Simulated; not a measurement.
Calculated with an electronic-structure code: Li₂S, settings compared

Launch command:

```bash
dft run input.yaml --threads 1 --pin off --max-ram 2560MiB --backend cpu --events-out ev --progress --plain --runs-dir out
```

input.yaml:

```yaml
crystal:
  lattice:
    - [0.0, 2.87033, 2.87033]
    - [2.87033, 0.0, 2.87033]
    - [2.87033, 2.87033, 0.0]
  atoms:
    - { symbol: Li, position: [0.25, 0.25, 0.25] }
    - { symbol: Li, position: [0.75, 0.75, 0.75] }
    - { symbol: S, position: [0.0, 0.0, 0.0] }
  symmetry: { tolerance: 0.0003 }
kpoints:
  mp_grid: { grid: [5, 5, 5], shift: [0, 0, 0] }
magnetization:
  spin_polarized: false
scf:
  occupations: { method: methfessel_paxton, width: 0.0238 }
hamiltonian:
  pseudopotentials: { kind: paw }
  xc: pbe
basis:
  ecutwfc: 420
output:
  forces: true
  stress: true
  eigenvalues: true
relax:
  max_steps: 40
  cell: {}
```

Origin of the cell: a known structure type with other elements, at an estimated volume, so it need not be a known compound.

Output of this run (shortened):

```
Pseudopotentials: kind: paw
Pseudopotential: Li, paw, valence charge 3, recommended cutoff 420 eV (normal), Li.paw
Pseudopotential: S, paw, valence charge 6, recommended cutoff 420 eV (normal), S.paw
Functional definition: PBE
  exchange = pbe_x(kappa = kappa, mu = beta*pi^2/3)
  correlation = pbe_c(beta = beta)
Crystal: 3 atoms, lattice volume = 47.296 Å³
Basis set: ecut = 420 eV, 941 PW (Γ), exchange–correlation on 60×60×60 points (8 copies of the dense FFT grid, shifted against one another)
Bands: 10, of which v1, the nominal top of the filled ones, is band 6 counted from 1 (5 counted from 0)
Symmetry: 48 space group operations
Space group: Fm-3m (ITA 225), of the structure as read, at distance tolerance 1.1e-3 Å
k-points: 10 of 125
[… 4 lines left out …]
Initial density: superposition of atomic densities (neutral atoms: chi_scale 0, normalization atom), corrected by the library's trained network
Functional: x = pbe(κ = 0.804, μ = 0.219515), c = pbe(β = 0.066725)
SCF iter   1: F=—  HF=-1315.503228 eV  Δρ=3.97e-4  dr2=9.47e-5
SCF iter   2: F=—  HF=-1315.503102 eV  S|Δr|=    0.00e0  Δρ=3.68e-4  dr2=1.04e-4
SCF iter   3: F=—  HF=-1315.503080 eV  S|Δr|=    0.00e0  Δρ=1.76e-4  dr2=1.97e-5
SCF iter   4: F=—  HF=-1315.503084 eV  S|Δr|=    0.00e0  Δρ=7.29e-5  dr2=7.50e-7
SCF iter   5: F=—  HF=-1315.503103 eV  S|Δr|=    0.00e0  Δρ=1.17e-4  dr2=1.06e-5
SCF iter   6: F=—  HF=-1315.503100 eV  S|Δr|=    0.00e0  Δρ=6.38e-5  dr2=3.13e-6
SCF iter   7: F=—  HF=-1315.503099 eV  S|Δr|=    0.00e0  Δρ=2.02e-5  dr2=3.14e-7
SCF iter   8: F=-1315.503099 eV  HF=-1315.503099 eV  S|Δr|=    0.00e0  Δρ=1.97e-6  dr2=2.97e-9
relax step   1: F+E_penalty+E_count = -1315.503099 eV  Δ(F+E_penalty+E_count) = +0.000e0 eV  max|allowed force component| = 1.195e-17 eV/Å  Δτ_max = 0.0000 Å  P = -0.711 GPa  Ω = 47.296 Å³  ( […]
relax step   2: F+E_penalty+E_count = -1315.504796 eV  Δ(F+E_penalty+E_count) = -1.697e-3 eV  max|allowed force component| = 4.780e-17 eV/Å  Δτ_max = 0.0000 Å  P = -0.247 GPa  Ω = 46.734 Å³ […]
relax step   3: F+E_penalty+E_count = -1315.505021 eV  Δ(F+E_penalty+E_count) = -2.255e-4 eV  max|allowed force component| = 6.630e-17 eV/Å  Δτ_max = 0.0000 Å  P = +0.006 GPa  Ω = 46.440 Å³ […]
relax step   4: F+E_penalty+E_count = -1315.505009 eV  Δ(F+E_penalty+E_count) = +1.268e-5 eV  max|allowed force component| = 7.247e-17 eV/Å  Δτ_max = 0.0000 Å  P = +0.007 GPa  Ω = 46.440 Å³  stress off target by 6.96e-3 GPa […]
SCF 4 converged in 4 iterations: F = -1315.505009 eV  dr2 = 4.44e-12
basis re-selected at this cell: Δ(F+E_penalty+E_count) = +1.268e-5 eV, ΔP = +0.001 GPa vs the last step (what re-selecting the basis moved, of the pressure what is left beyond the Pulay corre […]
SCF converged after 4 iterations
Stability not checked: this state was not tested for a lower state beside it, because cold or Methfessel-Paxton smearing, or corrected tetrahedra, fill the levels in a way that the test cannot read (fill_not_monotonic; […]
Free energy (F): -1315.505009 eV
Harris-Foulkes:  -1315.505009 eV  (|F-HF|=1.43e-11)
Internal energy: -1315.505009 eV  (E = F + TS)
E sigma→0 (E₀):  -1315.505009 eV
Fermi energy:    4.150143 eV
--- Per-component energies (eV) ---
  E_band       = -178.170068
  E_kinetic    = 152.617802
  E_local      = -369.683102  (includes V_loc(G=0)·N_el)
  E_nonlocal   = -38.088089
  E_hartree    = 112.341386
  E_xc         = -120.181027
  E_vxc        = -117.198950  (∫ρ·V_xc dr)
  E_paw        = -642.493265  (= ΣΔE_a)
  E_vpaw       = -30.500558  (= ΣTr[D̂ρ^β])
  E_aug_tail   = 0.000050  (compensation charges beyond the density's cutoff)
  E_ewald      = -410.018763
  E_smearing   = -0.000000  (= −TS)
  Σ components = -1315.505009   (vs F -1315.505009, Δ=0.00e0)
--- Forces (eV/Å), atoms counted from 1 ---
  atom   1  Li    -0.000000     0.000000     0.000000
  atom   2  Li     0.000000    -0.000000    -0.000000
  atom   3  S      0.000000    -0.000000    -0.000000
  max |Σ_I F_I| component: 1.85e-17 eV/Å
--- Stress (GPa, compression-positive) ---
        0.006964      -0.000000      -0.000000
       -0.000000       0.006964      -0.000000
       -0.000000       0.000000       0.006964
  P = ⅓ Tr σ = 0.0070 GPa (0.070 kbar)
--- Relaxed structure (3 steps of the walk, 3 accepted, 1 SCFs on fresh bases) ---
  F+E_penalty+E_count = -1315.505009 eV   max|allowed force component| = 7.247e-17 eV/Å   (the final SCF, on the basis selected at the relaxed cell)
  cell:  # Å, volume = 46.4400 Å³
    - [0.0, 2.852906, 2.852906]
    - [2.852906, 0.0, 2.852906]
    - [2.852906, 2.852906, 0.0]
  atoms:
    - { symbol: Li, position: [0.25, 0.25, 0.25] }
    - { symbol: Li, position: [0.750000, 0.750000, 0.750000] }
    - { symbol: S, position: [0.0, 0.0, 0.0] }
```

The same input was run again with these changes:

1. `scf.initial_density.chi_scale` default → 0.1
2. `basis.ecutwfc` 420 → "700 eV"
3. `scf.mixing.algorithm` default → msr1; `scf.mixing.beta` default → 0.05; `scf.mixing.ndim` default → 4
4. `scf.eigensolver.kind` default → davidson; `basis.precision` default → f64

| run | end | SCF iterations | volume (Å³/atom) | max force component (eV/Å) | moment (μB) | ΔE(σ→0) (meV/atom) |
| --- | --- | --- | --- | --- | --- | --- |
| base | converged | 18 | 15.48 | 0.000 | – | 0 |
| 1 | converged | 17 | 15.48 | 0.000 | – | 0.00 |
| 2 | converged | 18 | 15.48 | 0.000 | – | -0.21 |
| 3 | converged | 18 | 15.48 | 0.000 | – | 0.00 |
| 4 | converged | 16 | 15.48 | 0.000 | – | 0.00 |

Energies are compared only where functional, datasets, charge and starting cell are the same.

Caveats of the base run: the relaxation held the start's symmetry, so the end may be a saddle point.

Time of the base run: 2.2 s on 1 thread of Arm Neoverse V1, on a shared host, peak memory 0.28 GiB, from the program's own first density.
